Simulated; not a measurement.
Structure optimisation: titanium, diamond

Computed with DFT, BLYP, plane waves (420 eV) with PAW, scalar-relativistic. The PAW files were generated under PBE, with cores re-solved for the functional.

k-point mesh 10×10×10, Fermi-Dirac smearing 0.1 eV, no spin polarisation. Cell and atoms relax.

Starting structure:

```
Ti
1.0
     0.00000    2.87802    2.87802
     2.87802    0.00000    2.87802
     2.87802    2.87802    0.00000
Ti
2
Direct
  0.12500 0.12500 0.12500
  0.87500 0.87500 0.87500
```

Q: What cell does the relaxation end in?

A: Fd-3m with a = 5.826 Å; 24.71 Å³ per atom against 23.84 at the start (3.7 %).

Q: How much energy does the relaxation gain?

A: 3.0 meV per atom.

The BLYP relaxation behind this (2 atoms in its input) took 4.7 s of wall time on 2 threads (processor not recorded). The program was a development build.
